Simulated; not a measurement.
Steps from a short run of molecular dynamics on a 2×2×1 supercell (16 atoms) of ZnCdS₂ (ordering on zincblende), relaxed with r2SCAN; forces from PBE in a PAW code, 2×2×2 mesh, Fermi-Dirac smearing of 0.069 eV, a Langevin thermostat at fixed volume, set at 800 K. Computed, non-magnetic; the trajectory is short and the cell small, so nothing here is a converged average. The structure comes from a prototype and may be hypothetical.

Cell vectors in Å:
```
7.9147 0.0000 0.0000
0.0000 7.9147 0.0000
0.0000 0.0000 5.7001
```

Problem. At 18 fs the positions in Å are
```
Zn   0.048  -0.048   0.161
S   -0.066   1.879   1.221
Cd   1.917   1.956   2.905
S    1.872  -0.014   4.472
Zn   0.009   3.909  -0.110
S   -0.042   5.943   1.284
Cd   1.977   5.973   2.815
S    1.982   4.013   4.384
Zn   3.964  -0.083  -0.011
S    4.013   1.882   1.194
Cd   5.913   1.936   2.850
S    5.970  -0.020   4.341
Zn   4.000   4.052  -0.004
S    3.990   5.973   1.258
Cd   5.949   5.990   2.857
S    5.861   3.976   4.386
```
What are the forces, and how far does the free energy (smearing included) lie above that of step 0, with the atoms on their sites?

Solution. 32.0 meV an atom; forces in eV/Å:
```
Zn  -0.466  -0.196  -0.920
S    0.390   1.329   0.582
Cd   0.281  -0.011  -0.533
S    0.739  -0.092  -0.360
Zn  -0.290   0.072   0.323
S    0.261  -1.020   0.001
Cd  -0.057   0.150  -0.032
S    0.136  -0.255   0.053
Zn   0.039   0.484  -0.654
S   -0.689   0.788   0.433
Cd  -0.144   0.247  -0.113
S   -0.120   0.170   0.969
Zn  -0.389  -0.670   0.173
S   -0.256  -0.455   0.440
Cd  -0.066  -0.376  -0.125
S    0.629  -0.166  -0.237
```

Problem. At 24 fs the positions in Å are
```
Zn   0.067  -0.060   0.201
S   -0.099   1.867   1.210
Cd   1.901   1.954   2.927
S    1.857  -0.007   4.497
Zn   0.011   3.906  -0.140
S   -0.039   5.921   1.285
Cd   1.971   5.993   2.790
S    1.978   4.020   4.376
Zn   3.975  -0.110  -0.018
S    4.016   1.874   1.173
Cd   5.900   1.920   2.849
S    5.983  -0.033   4.334
Zn   4.016   4.082   0.011
S    3.984   5.977   1.247
Cd   5.953   6.008   2.859
S    5.843   3.974   4.377
```
What are the forces, and how far does the free energy (smearing included) lie above that of step 0, with the atoms on their sites?

Solution. 45.4 meV an atom; forces in eV/Å:
```
Zn  -0.519  -0.285  -0.991
S    0.525   1.532   0.698
Cd   0.270  -0.010  -0.676
S    0.880  -0.216  -0.560
Zn  -0.380   0.019   0.364
S    0.149  -1.037  -0.039
Cd  -0.035   0.119   0.197
S    0.237  -0.154   0.023
Zn   0.035   0.745  -0.756
S   -0.768   0.794   0.504
Cd  -0.207   0.297  -0.110
S   -0.159   0.312   1.140
Zn  -0.493  -0.929   0.049
S   -0.176  -0.444   0.705
Cd  -0.098  -0.588  -0.246
S    0.738  -0.154  -0.302
```

Problem. At 48 fs the positions in Å are
```
Zn   0.067  -0.104   0.249
S   -0.089   1.972   1.193
Cd   1.844   1.946   3.001
S    1.811   0.029   4.517
Zn  -0.007   3.919  -0.233
S    0.015   5.779   1.357
Cd   1.962   6.116   2.681
S    1.998   4.046   4.364
Zn   3.982  -0.176  -0.165
S    3.931   1.855   1.115
Cd   5.854   1.884   2.796
S    5.907  -0.054   4.391
Zn   4.040   4.120   0.075
S    3.948   5.923   1.254
Cd   5.987   6.050   2.855
S    5.878   3.993   4.328
```
What are the forces, and how far does the free energy (smearing included) lie above that of step 0, with the atoms on their sites?

Solution. 63.1 meV an atom; forces in eV/Å:
```
Zn  -0.708  -0.025  -0.240
S    0.349   0.143   0.577
Cd   0.313   0.490  -1.051
S    0.861  -0.759  -0.597
Zn  -0.076  -0.049   0.325
S   -0.709   0.043  -0.983
Cd   0.376  -0.198   1.297
S    0.288   0.227  -0.135
Zn  -0.567   0.661   0.294
S   -0.414   0.502   0.697
Cd  -0.279   0.353  -0.181
S    0.641   0.614   0.485
Zn  -0.323  -1.854  -0.784
S    0.416   0.909   0.737
Cd  -0.265  -0.727  -0.393
S    0.098  -0.329  -0.049
```

Problem. At 66 fs the positions in Å are
```
Zn   0.015  -0.121   0.266
S   -0.044   2.061   1.178
Cd   1.805   1.975   3.002
S    1.845   0.022   4.459
Zn  -0.029   3.965  -0.249
S   -0.019   5.712   1.339
Cd   1.995   6.224   2.659
S    2.104   4.095   4.330
Zn   3.962  -0.194  -0.283
S    3.779   1.870   1.111
Cd   5.848   1.837   2.765
S    5.854  -0.078   4.408
Zn   4.002   4.037   0.072
S    4.028   5.927   1.290
Cd   6.009   6.056   2.837
S    5.933   3.959   4.337
```
What are the forces, and how far does the free energy (smearing included) lie above that of step 0, with the atoms on their sites?

Solution. 67.1 meV an atom; forces in eV/Å:
```
Zn  -0.308   0.238  -0.365
S   -0.043  -0.759   0.531
Cd   0.410   0.718  -0.892
S   -0.009  -0.518   0.085
Zn   0.713  -0.125  -0.001
S    0.180   0.704  -0.628
Cd   0.154  -0.686   0.587
S   -0.551   0.153  -0.037
Zn  -1.149   0.443   1.248
S    0.363   0.089   0.727
Cd  -0.427   0.563  -0.400
S    1.593   0.779   0.034
Zn  -0.094  -0.998  -0.361
S   -0.075   0.543  -0.164
Cd  -0.311  -0.906  -0.019
S   -0.448  -0.238  -0.345
```

Problem. At 84 fs the positions in Å are
```
Zn   0.018  -0.133   0.264
S    0.005   2.047   1.223
Cd   1.774   2.021   2.982
S    1.846  -0.014   4.404
Zn  -0.069   4.018  -0.244
S   -0.040   5.694   1.270
Cd   2.031   6.293   2.688
S    2.114   4.108   4.309
Zn   3.877  -0.204  -0.302
S    3.637   1.897   1.117
Cd   5.847   1.790   2.741
S    5.876  -0.044   4.403
Zn   3.997   3.925   0.059
S    4.093   6.033   1.276
Cd   6.005   6.058   2.808
S    6.010   3.932   4.346
```
What are the forces, and how far does the free energy (smearing included) lie above that of step 0, with the atoms on their sites?

Solution. 82.0 meV an atom; forces in eV/Å:
```
Zn  -0.290   0.379  -0.434
S   -0.585  -0.688  -0.045
Cd   0.497   0.526  -0.314
S   -0.442   0.439   0.613
Zn   1.577  -0.569   0.173
S    0.727   1.122   0.251
Cd   0.044  -1.521  -0.531
S   -0.520   0.245   0.092
Zn  -0.072   0.644   0.845
S    1.033  -0.233   0.662
Cd  -0.449   0.765  -0.546
S    0.829   0.371   0.379
Zn   0.014   0.070  -0.195
S   -0.763  -0.560  -0.476
Cd  -0.024  -0.780   0.432
S   -1.574  -0.207  -0.906
```

Problem. At 90 fs the positions in Å are
```
Zn   0.028  -0.130   0.244
S    0.004   2.035   1.240
Cd   1.763   2.039   2.980
S    1.830  -0.003   4.389
Zn  -0.079   4.041  -0.242
S   -0.042   5.713   1.223
Cd   2.037   6.304   2.689
S    2.113   4.115   4.297
Zn   3.850  -0.197  -0.292
S    3.603   1.912   1.106
Cd   5.843   1.771   2.733
S    5.913  -0.032   4.401
Zn   3.991   3.900   0.041
S    4.090   6.057   1.261
Cd   5.990   6.054   2.803
S    6.008   3.915   4.340
```
What are the forces, and how far does the free energy (smearing included) lie above that of step 0, with the atoms on their sites?

Solution. 85.3 meV an atom; forces in eV/Å:
```
Zn  -0.342   0.496  -0.410
S   -0.670  -0.559  -0.249
Cd   0.507   0.498  -0.260
S   -0.304   0.485   0.637
Zn   1.593  -0.779   0.084
S    0.656   1.159   0.719
Cd  -0.015  -1.606  -0.660
S   -0.530   0.306   0.119
Zn   0.261   0.768   0.590
S    1.131  -0.382   0.705
Cd  -0.457   0.825  -0.604
S    0.347   0.187   0.513
Zn   0.051   0.273  -0.219
S   -0.758  -0.748  -0.416
Cd   0.127  -0.769   0.409
S   -1.597  -0.153  -0.957
```

Cost: the PBE dynamics run behind this (16 atoms in its input) took 3.2 min (wall time) on 4 threads of Arm Neoverse V1, with a peak memory of 1.3 GiB. The command was `dft run input.yaml --threads 4 --pin off --max-ram 3686MiB --backend cpu --events-out ev --progress --plain --runs-dir out`. The host was shared, and the program was a development build.
